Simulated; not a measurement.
What DFT gives for TePb

```
CELL_PARAMETERS angstrom
4.58841 0.00000 0.00000
1.90570 -3.96185 0.00000
0.00000 0.00000 19.78194
ATOMIC_POSITIONS crystal
Pb 0.27487 0.24068 0.14608
Pb 0.63934 0.56236 0.34589
Pb 0.98786 0.91288 0.54182
Te 0.57369 0.59463 0.05003
Te 0.94804 0.90552 0.24701
Te 0.31370 0.25161 0.44482
```

Level: a composed functional ({exchange: r2scan, correlation: pbesol}), no spin polarisation; 500 eV; 4×5×1 (shifted by 0.5, 0.5, 0 steps) mesh; cold occupations (width 0.0287 eV); the program, fixed geometry.

Task: Which element gives electrons and which takes them?

Result: Bader charges in e: Te -0.75 to -0.56, Pb +0.52 to +0.77. In the mean Pb gives up most and Te takes most, against the order of Pauling's electronegativities.

Task: Where is the largest force?

Result: The largest is on Pb1: 1.58 eV/Å, components (0.04, 0.03, -1.58). It makes 52° with the line to a nearest neighbour, Te4 at 3.12 Å.

Task: Is there a gap?

Result: It is a metal on this mesh, though the bands barely overlap, with about 4.6 states/eV a cell as the mean within 0.25 eV of the Fermi level, mostly Pb p (47 %) and Te p (44 %).

Task: Describe some of the short contacts.

Result: Pb–Te at 3.11 Å: least valence density 0.23 e/Å³ and ELF 0.30 there. These are pseudo-fields; inside the PAW spheres they differ from the all-electron ones.

Origin: a slab in vacuum, so it need not be a known compound. Caveats: the exchange-correlation potential is rough where the density is thin; the k mesh is coarse if the cell is a metal; atoms or cell far from equilibrium; stress is the mean over slab and vacuum.

Timing: the run behind this (6 atoms in its input) needed 2.1 min of wall time on one thread (processor not recorded). The program was a development build.
